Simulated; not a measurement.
Level of theory: DFT PBE, scalar-relativistic, plane waves, PAW. Cutoff 420 eV, Γ-centred meshes of about 0.25 Å⁻¹ or finer for metals and 0.3 Å⁻¹ for insulators (2π included), Gaussian smearing. Collinear spin where magnetic atoms keep a moment.

Relaxed structures of Na2Fe2S3, with energies over the first row. Coordination counts S atoms around Fe and Na (those within 1.25 times the shortest such distance or 1.15 times the sum of covalent radii; a plus sign parts nearer from farther groups; the shortest distance is added where it is long for a bond; a slash parts the counts of unlike sites).

```json
{"#": "1", "form": "P-3m1", "sites": "Na 2d; Fe 2c; S 2d, 1b", "V (Å³/atom)": "20.6", "coordination": "Na 3+3, Fe 3", "ΔE (meV/atom)": "0", "moments": "ferromagnetic moments up to 2.9 μB"}
{"#": "2", "form": "I4/mmm", "sites": "Na 4c; Fe 4e; S 2b, 4d", "V (Å³/atom)": "20.5", "coordination": "Na 2+2, Fe 1+4", "ΔE (meV/atom)": "19", "moments": "ferromagnetic moments up to 3.2 μB"}
{"#": "3", "form": "P4mm", "sites": "Na 2c; Fe 2c; S 1b, 1a, 1b", "V (Å³/atom)": "18.3", "coordination": "Na 4+2, Fe 2+4", "ΔE (meV/atom)": "88", "moments": "ferromagnetic moments up to 3.1 μB"}
```

A further structure, relaxed alike (no moments):

```yaml
crystal:
  lattice:
    - [3.46037, 1.99785, 4.73783]
    - [-3.46037, 1.99785, 4.73783]
    - [0.00000, -3.99569, 4.73783]
  atoms:
    - { symbol: Na, position: [0.00000, 0.00000, 0.00000] }
    - { symbol: Na, position: [0.50000, 0.50000, 0.50000] }
    - { symbol: Fe, position: [0.69174, 0.69174, 0.69174] }
    - { symbol: Fe, position: [0.30826, 0.30826, 0.30826] }
    - { symbol: S, position: [0.50000, 0.50000, 0.00000] }
    - { symbol: S, position: [0.00000, 0.50000, 0.50000] }
    - { symbol: S, position: [0.50000, 0.00000, 0.50000] }
```

Task: Where does it fall in the ranking, and at what energy?

Result: It is the highest, 147 meV/atom above row 1, with space group R-3m (No. 166) and 28.1 Å³/atom. Counting S atoms around Fe and Na, this cell has Na 6/6 from 3.5 Å, Fe 3 and row 1 has Na 3+3, Fe 3. Na on its first site is surrounded by 6 S at 3.46 Å; around Na on its second site lie 2 Fe at 2.73 Å and 6 S at 3.10 Å; around Fe lie 3 S at 2.03 Å and 1 Na at 2.73 Å; around S lie 2 Fe at 2.03 Å, 2 Na at 3.10 Å, 2 Na at 3.46 Å and 4 S at 3.46 Å.

The k mesh leaves some 4 meV/atom of noise in the energy of each metallic cell. No Hubbard U is applied to the 3d shell of Fe. Another magnetic order may lie lower. Trial moments fell under 0.15 μB along the way in R-3m; another start might hold them. Cells relaxed within their symmetry can be saddle points.

Time and hardware: 5 of the runs behind this (PBE cell relaxation; inputs of 7 atoms) took 85 s to 14 min of wall time each (median 5.2 min), on one thread of Arm Neoverse V1. Launch command: `dft run input.yaml --threads 1 --pin off --max-ram 2560MiB --backend cpu --events-out ev --progress --plain --runs-dir out`. The hosts were shared with other jobs. The program was a development build.
